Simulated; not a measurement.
# Na2S, a disordered cell

```
S Na
1.0
     7.04497    0.05431   -0.44177
     0.82984    6.21875    0.13135
     0.00363   -1.73086    7.16414
S Na
4 8
Direct
  0.52696 0.99111 0.34061
  0.91414 0.27241 0.62227
  0.76876 0.25579 0.90491
  0.34645 0.48929 0.30684
  0.50829 0.63472 0.02440
  0.81696 0.46031 0.31110
  0.17259 0.91513 0.45524
  0.08293 0.49600 0.95205
  0.42707 0.13572 0.00596
  0.39429 0.33210 0.63596
  0.58465 0.78232 0.64652
  0.85111 0.94564 0.13037
```

The numbers come from plane-wave PAW DFT: LDA, no spin polarisation, 420 eV, 3×3×3 (shifted by 0.5, 0.5, 0.5 steps) k points, fermi-dirac occupations (width 0.1 eV). Nothing was relaxed.

(1) What is the formation energy?

(2) Describe some of the short contacts.

(3) Where is the largest force?

(4) Metal or insulator?

(5) Is the cell too large or too small?

Origin: a disordered cell, so it need not be a known compound. Caveats: many states at the Fermi level without spin polarisation, so a magnetic state may lie lower; the k mesh is coarse if the cell is a metal.

## Answers

(1) -0.45 eV an atom against the elements' usual phases (free molecules for gases, crystals otherwise, with no correction for O₂ or N₂), so it is bound against them; other compounds may still compete. Relaxing would lower it.

(2) S–S at 2.41 Å: least valence density 0.50 e/Å³ and ELF 0.56 there. S–Na at 2.79 Å: least valence density 0.12 e/Å³ and ELF 0.05 there. Na–Na at 3.13 Å: least valence density 0.03 e/Å³ and ELF 0.07 there, so no covalent bond. Both are smooth PAW fields, read partly inside the augmentation spheres.

(3) The largest is on Na10: 0.94 eV/Å, components (0.15, 0.02, -0.92). It makes 35° with the line to a nearest neighbour, S4 at 2.79 Å, pointing towards it.

(4) It is a metal on this mesh, though the bands barely overlap, with about 7.5 states/eV a cell as the mean within 0.25 eV of the Fermi level, mostly S p (64 %) and Na s (26 %).

(5) The pressure is -1.5 GPa (compression positive), so with the atoms held at these fractions the cell would first shrink; the forces are large, so a full relaxation may end otherwise. The principal stresses -3.0, -2.3, 0.9 GPa differ, so its shape would change too.

Time and hardware: the run behind this (12 atoms in its input) took 31 s of wall time on 2 threads (processor not recorded). The program was a development build.
